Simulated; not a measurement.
## Calculated coordination and Cu-63 quadrupole coupling for CuS

Cell: a computed structure from the Materials Project (it need not be an observed phase), ions relaxed with PBE at fixed cell.

```cif
data_CuS
_symmetry_space_group_name_H-M 'Cmcm'
_symmetry_Int_Tables_number 63
_cell_length_a 3.7541
_cell_length_b 6.5511
_cell_length_c 16.2929
_cell_angle_alpha 90.000
_cell_angle_beta 90.000
_cell_angle_gamma 90.000
loop_
_atom_site_label
_atom_site_type_symbol
_atom_site_symmetry_multiplicity
_atom_site_Wyckoff_symbol
_atom_site_fract_x
_atom_site_fract_y
_atom_site_fract_z
Cu1 Cu 8 f 0.5000 0.8413 0.1083
Cu4 Cu 4 c 0.5000 0.8937 0.7500
S7 S 8 f 0.5000 0.5067 0.0648
S8 S 4 c 0.5000 0.7756 0.2500
```

One atom of each set is listed; the run and its k-mesh use a cell of 12 atoms with edges of 3.78, 3.78, 16.29 Å.

The numbers come from a DFT calculation (r2SCAN, plane waves and PAW, scalar-relativistic, collinear spin, 500 eV cutoff, Γ-centred 14×14×3 k-points, Fermi–Dirac smearing 0.05 eV). Start moments as typed (μB): 1 on each Cu, none on the rest.

Q(Cu-63) = -220.0 mb.

(1) Order the Cu environments from the weakest to the strongest quadrupole coupling.
A. Cu1: 4 S at 2.28–2.35 Å
B. Cu4: 3 S at 2.17–2.18 Å

Answers

(1) A (4.38 MHz, η = 0.31), B (29.7 MHz, η = 0.12).

At Cu4 V_zz stands upright on the plane through its three neighbours (within 1°).

The program didn't check the stability of this electronic state in full, so a lower one may lie near. The run finds no gap above 0.1 eV (a metal, or nearly one), so the gradients can move by 10 % or more with the k-mesh. The start moments die out, and the run ends without spin.

Timing: the run behind this (12 atoms in its input) took 2 min of wall time on 4 threads of Intel Xeon 6975P-C (Granite Rapids), with a peak memory of 3.6 GiB. Launch command: `dft run input.yaml --threads 4 --pin off --max-ram 8192MiB --backend cpu --events-out ev --progress --plain --runs-dir out`. The host was shared, so the time is rough. The program was a development build.
